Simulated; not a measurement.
# Structures of LiSn₂: which is lowest?

Plane-wave DFT with scalar-relativistic PAW potentials, cutoff 420 eV, Γ-centred meshes chosen by cell and gap, Gaussian smearing with energies taken to zero width. Every cell was relaxed (cell and atoms) in a run of its own, within the symmetry of its start. Functional: PBE.

Relaxed structures (starts from databases or built by putting these elements on another compound's sites):
A. R3m, 3 atoms in the computed cell, a = 3.467 Å, c = 20.919 Å; sites (symmetry × multiplicity) Li 3m × 3, Sn 3m × 3 + 3m × 3; start: built
B. I4/mmm, 3 atoms in the computed cell, a = 3.984 Å, c = 9.250 Å; sites (symmetry × multiplicity) Li 4/mmm × 2, Sn 4mm × 4; start: built
C. Fd-3m, 6 atoms in the computed cell, a = 8.796 Å; sites (symmetry × multiplicity) Li -43m × 8, Sn .-3m × 16; start: built

Question: Rank them by energy. Could pressure change the order?

Answer:
```tsv
structure	group	E − E(lowest) (meV/atom)	V (Å³/atom)	gap on mesh (eV)
B	I4/mmm	0.0	24.46	0.00
A	R3m	48	24.20	0.00
C	Fd-3m	116	28.36	0.00
```

B is lowest, 48 meV/atom under A. The two lowest differ in volume by under 3 %, too little for a first-order estimate of what pressure does to that pair (other pairs aren't weighed here); with rigid cells even 3 % in favour of the higher one would need about 10 GPa. Other structures may lie lower than all of these, and vibrations aren't counted.

Timing: 3 timed runs behind this (PBE cell relaxation; inputs of 3 to 6 atoms) took 40 s to 4.8 min of wall time each, on one thread of various Arm Neoverse and Intel Xeon processors. Launch command: `dft run input.yaml --threads 1 --pin off --max-ram 2560MiB --backend cpu --events-out ev --progress --plain --runs-dir out`. The hosts were shared, and the program was a development build.
